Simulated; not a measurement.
Level of theory: DFT PBE, scalar-relativistic, plane waves, PAW. Cutoff 420 eV, Γ-centred meshes of about 0.25 Å⁻¹ or finer for metals and 0.3 Å⁻¹ for insulators (2π included), Gaussian smearing. Collinear spin where magnetic atoms keep a moment.

Relaxed structures of La3RuN4, with energies over the first row. Coordination counts N atoms around La and Ru (those within 1.25 times the shortest such distance or 1.15 times the sum of covalent radii, 1.27 where that leaves under three; a slash parts the counts of unlike sites).

```json
{"#": "1", "form": "P4mm", "sites": "La 1a, 1b, 1b; Ru 1a; N 2c, 2c", "V (Å³/atom)": "21.8", "coordination": "La 4, Ru 4", "ΔE (meV/atom)": "0", "moments": "no moments"}
{"#": "2", "form": "P-43m", "sites": "La 3c; Ru 1a; N 4e", "V (Å³/atom)": "19.1", "coordination": "La 4, Ru 4", "ΔE (meV/atom)": "80", "moments": "ferromagnetic moments up to 0.6 μB"}
```

A further structure, relaxed alike (no moments):

```cif
data_structure
_symmetry_space_group_name_H-M 'P-4m2'
_symmetry_Int_Tables_number 115
_cell_length_a 3.9108
_cell_length_b 3.9108
_cell_length_c 9.5855
_cell_angle_alpha 90.000
_cell_angle_beta 90.000
_cell_angle_gamma 90.000
_cell_volume 146.60
loop_
_atom_site_label
_atom_site_type_symbol
_atom_site_symmetry_multiplicity
_atom_site_Wyckoff_symbol
_atom_site_fract_x
_atom_site_fract_y
_atom_site_fract_z
_atom_site_occupancy
La1 La 2 f 0.50000 0.50000 0.30846 1
La2 La 1 a 0.00000 0.00000 0.00000 1
Ru1 Ru 1 d 0.00000 0.00000 0.50000 1
N1 N 2 g 0.50000 0.00000 0.50852 1
N2 N 2 g 0.50000 0.00000 0.15057 1
```

**Question.** Place it among the others.

**Answer.** It is the lowest, 223 meV/atom below row 1, with space group P-4m2 (No. 115) and 18.3 Å³/atom. Counting N atoms around La and Ru, this cell has La 4/6, Ru 4 and row 1 has La 4, Ru 4. La on a site of symmetry 2mm has 2 N at 2.47 Å, 4 N at 2.63–2.74 Å and 4 Ru at 3.32 Å; La on a site of symmetry -4m2 has 4 N at 2.43 Å; Ru has 4 N at 1.96 Å and 8 La at 3.32 Å; N on its first site is surrounded by 2 Ru at 1.96 Å and 4 La at 2.63–2.74 Å; 1 more site not described.

Another magnetic order may lie lower. Trial moments fell under 0.15 μB along the way in P-4m2 and P4mm; another start might hold them. With atoms moved at random, the further cell came back. Row 1 and row 2 had no clear such test and can be saddle points. Some candidate types were left out of the draw beforehand, so a known form may be missing.

Wall-clock times, where recorded: PBE cell relaxation (5 runs, 8 atoms), 36 s to 6.5 min each on one thread; PBE phonon run, 8.5 min on 3 threads. They ran on AMD EPYC 9R45 (Zen 5). Launch command of the longest: `dft run input.yaml --threads 3 --pin off --max-ram 7680MiB --backend cpu --events-out ev --progress --plain --runs-dir out`. The times give a sense of scale, and aren't a controlled comparison. The hosts were shared, so the times are rough. The program was a development build.
